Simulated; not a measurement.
A single-point calculation of an ordered 8-atom cell of AlIn₃Sb₄ on the zincblende lattice (I-42m) with a plane-wave code, at the level HSE06. The cell was relaxed beforehand with r2SCAN.

```yaml
crystal:
  lattice:
    - [-3.2284593226, 3.2284593226, 6.4524040156]
    - [3.2284593226, -3.2284593226, 6.4524040156]
    - [3.2284593226, 3.2284593226, -6.4524040156]
  atoms:
    - { symbol: Al, position: [0.0, 0.0, 0.0] }
    - { symbol: Sb, position: [0.3602198835, 0.3602198835, 0.4788732688] }
    - { symbol: In, position: [0.75, 0.25, 0.5] }
    - { symbol: Sb, position: [0.1186533853, 0.6397801165, 0.0] }
    - { symbol: In, position: [0.5, 0.5, 0.0] }
    - { symbol: Sb, position: [0.8813466147, 0.8813466147, 0.5211267312] }
    - { symbol: In, position: [0.25, 0.75, 0.5] }
    - { symbol: Sb, position: [0.6397801165, 0.1186533853, 0.0] }
kpoints:
  mp_grid: { grid: [4, 4, 4] }
  band_path:
    path:
      - [0.0, 0.0, 0.0]
      - [0.0, 0.0, 0.5]
      - [0.25, 0.25, 0.25]
      - [0.0, 0.5, 0.0]
      - [0.5, 0.5, -0.5]
      - [0.3125874908, 0.6874125092, -0.3125874908]
      - [-0.3125874908, 0.3125874908, 0.3125874908]
      - [-0.1251749816, 0.1251749816, 0.5]
      - [0.5, 0.5, -0.1251749816]
    npoints: 1
hamiltonian:
  xc: hse06
scf:
  occupations: { method: fermi_dirac, width: 0.02 }
  n_extra_bands: 6
output:
  forces: true
  stress: true
  eigenvalues: true
  write_density: true
  write_potential: true
  elf: true
  volumetric_format: npy
```

The output follows, shortened, with numbered blanks.
```
Pseudopotential: Al, paw, valence charge 3, recommended cutoff 420 eV (normal)
Pseudopotential: Sb, paw, valence charge 15, recommended cutoff 420 eV (normal)
Pseudopotential: In, paw, valence charge 13, recommended cutoff 420 eV (normal)
Functional definition: HSE06
Crystal: 8 atoms, lattice volume = 269.012 Å³
[1]
Bands: 57, of which v1, the nominal top of the filled ones, is band 51 counted from 1 (50 counted from 0)
Symmetry: 8 space group operations
Space group: I-42m (ITA 121)
k-points: 13 of 64 (time reversal used)
[warm-up without exact exchange]
SCF 1 converged in 10 iterations: F = -43270.014690 eV  dr2 = 9.93e-11
[exact exchange on]
Exchange kernel: α = 0.2500, screened, ω = 0.2079 Å⁻¹, Wigner–Seitz truncation, v(0) = 1046.8986 eV·Å³, q-mesh 4×4×4
SCF 2 stopped early in 6 iterations: F = -43299.832110 eV  dr2 = 5.76e-6
hybrid outer 1: dexx = +3.099e-2 eV, tail = 1.30e-4 eV
SCF 3 converged in 8 iterations: F = -43299.831515 eV  dr2 = 2.07e-10
hybrid outer 2: dexx = +2.031e-6 eV, tail = 2.31e-8 eV, Δε = 2.19e-3 eV, ΔF = 1.43e-3 eV/Å
Free energy (F): -43299.831515 eV
[2]
--- Per-component energies (eV) ---
  E_band       = -1210.941916
  E_kinetic    = 1578.715842
  E_local      = -11813.096102
  E_nonlocal   = 2562.657484
  E_hartree    = 5139.944646
  E_xc         = -987.629878
  E_vxc        = -569.490302
  E_exx        = -262.861342
  E_paw        = -31262.815196
  E_vpaw       = -2723.895474
  E_ewald      = -8256.337119
  E_core_change = 1.590080
--- Forces (eV/Å), atoms counted from 1 ---
[3]
--- Stress (GPa, compression-positive) ---
       -0.199351       0.000000       0.000000
        0.000000      -0.199351       0.000000
        0.000000       0.000000      -0.207616
  P = ⅓ Tr σ = -0.2021 GPa (-2.021 kbar)
--- Band table (eV; the first three rows and the last of 13) ---
[4]
```

The rows of the band table are 0: (0, 0, 0) = Γ, 1: (0, 0, 1/4), 2: (0, 0, -1/2) = X, 12: (-1/2, -1/2, -1/2) = M.

**Question.** What stood in the gaps? They hold the forces, the Fermi energy and the band table, cutoff and plane waves at Γ.

**Answer.**
```
[1]
Basis set: ecut = 420 eV, 5293 PW (Γ)
[2]
Fermi energy:    6.814483 eV
[3]
  atom   1  Al      0.00000      0.00000      0.00000
  atom   2  Sb      0.00918      0.00918      0.00860
  atom   3  In      0.00000      0.00000      0.00000
  atom   4  Sb    -0.00918      0.00918    -0.00860
  atom   5  In      0.00000      0.00000      0.00000
  atom   6  Sb    -0.00918    -0.00918      0.00860
  atom   7  In      0.00000      0.00000      0.00000
  atom   8  Sb      0.00918    -0.00918    -0.00860
[4]
  k-point 0: bands = […, 3.5701, 4.1386, 4.1386, 6.4077, 6.4404, 6.4404, 7.1728, 8.2628, 8.3378, 10.0754, …]
  k-point 1: bands = […, 3.7352, 4.4030, 4.7677, 4.8240, 5.3103, 6.1912, 8.5435, 8.8021, 9.3651, 9.5526, …]
  k-point 2: bands = […, 5.1509, 5.2849, 5.3991, 5.4600, 5.5283, 5.6193, 7.6159, 7.7117, 9.1110, 9.3594, …]
  k-point 12: bands = […, 4.0668, 4.1764, 4.8821, 4.8821, 5.0998, 5.0998, 8.1073, 8.3020, 8.3409, 8.3409, …]
```
Only the leading digits can be foreseen; the rest is this run's record.

With HSE06 the gap is 0.73 eV and direct, at Γ. The gap is the least over the mesh and the extra points. The mean stress, -0.2 GPa, is small, and the program warns that its thresholds are loose for a hybrid's stress.

**Question.** What wall time did it need on 1 × NVIDIA H100 80GB HBM3 with 2 threads of AMD EPYC 7R13 Processor (Zen 3), with other jobs on the host, load about 1.4 per core, and what peak of host memory did it reach?

**Answer.** About 2.5 min, with a peak of 5.1 GiB.

The cell comes from a prototype generator: it can be a known phase or a hypothetical one. Spin polarisation is off.

Spin-orbit coupling is left out, which matters wherever the heavy atoms make up the band edges.
